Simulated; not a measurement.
All numbers below come from DFT PBE, scalar-relativistic, plane waves, PAW. Settings: cutoff 420 eV, Γ-centred meshes spaced at most about 0.3 Å⁻¹ (2π included), Gaussian smearing. No spin polarisation.

These are static total energies at zero pressure.

Two relaxed structures of ZnCd3Se3S:

A.

```cif
data_structure
_symmetry_space_group_name_H-M 'P3m1'
_symmetry_Int_Tables_number 156
_cell_length_a 4.2378
_cell_length_b 4.2378
_cell_length_c 14.0232
_cell_angle_alpha 90.000
_cell_angle_beta 90.000
_cell_angle_gamma 120.000
_cell_volume 218.11
loop_
_atom_site_label
_atom_site_type_symbol
_atom_site_symmetry_multiplicity
_atom_site_Wyckoff_symbol
_atom_site_fract_x
_atom_site_fract_y
_atom_site_fract_z
_atom_site_occupancy
Zn1 Zn 1 a 0.00000 0.00000 0.99372 1
Cd1 Cd 1 c 0.66667 0.33333 0.50380 1
Cd2 Cd 1 b 0.33333 0.66667 0.76619 1
Cd3 Cd 1 b 0.33333 0.66667 0.24163 1
Se1 Se 1 c 0.66667 0.33333 0.69384 1
Se2 Se 1 a 0.00000 0.00000 0.17036 1
Se3 Se 1 b 0.33333 0.66667 0.43157 1
S1 S 1 b 0.33333 0.66667 0.94889 1
```

B.

```cif
data_structure
_symmetry_space_group_name_H-M 'P3m1'
_symmetry_Int_Tables_number 156
_cell_length_a 4.2388
_cell_length_b 4.2388
_cell_length_c 14.0197
_cell_angle_alpha 90.000
_cell_angle_beta 90.000
_cell_angle_gamma 120.000
_cell_volume 218.15
loop_
_atom_site_label
_atom_site_type_symbol
_atom_site_symmetry_multiplicity
_atom_site_Wyckoff_symbol
_atom_site_fract_x
_atom_site_fract_y
_atom_site_fract_z
_atom_site_occupancy
Zn1 Zn 1 a 0.00000 0.00000 0.99342 1
Cd1 Cd 1 b 0.33333 0.66667 0.76627 1
Cd2 Cd 1 a 0.00000 0.00000 0.50373 1
Cd3 Cd 1 b 0.33333 0.66667 0.24148 1
Se1 Se 1 a 0.00000 0.00000 0.69393 1
Se2 Se 1 a 0.00000 0.00000 0.17027 1
Se3 Se 1 b 0.33333 0.66667 0.43176 1
S1 S 1 b 0.33333 0.66667 0.94913 1
```

Question: Which form is favoured at zero pressure, and by what margin per atom?

Answer: They are level within the accuracy (under 1 meV/atom apart). A has space group P3m1 (No. 156), 27.3 Å³/atom and a gap of 0.51 eV on its mesh; B has space group P3m1 (No. 156), 27.3 Å³/atom and a gap of 0.53 eV. Counting S or Se atoms around Cd and Zn (for each partner element, those within 1.25 times its shortest distance or 1.15 times the sum of covalent radii, where it is the nearest in units of that sum or under 1.3), A and B both have Zn 4, Cd 4. Both come from invented guesses. The lowest form computed isn't among them: it has space group R3m (No. 160), 27.1 Å³/atom and lies 29 meV/atom below the best shown.

Kohn–Sham gaps at this level usually fall short of measured ones. Cells relaxed within their symmetry can be saddle points. Some structure types and database cells were kept out of the candidates from the start, so a known form may be missing.
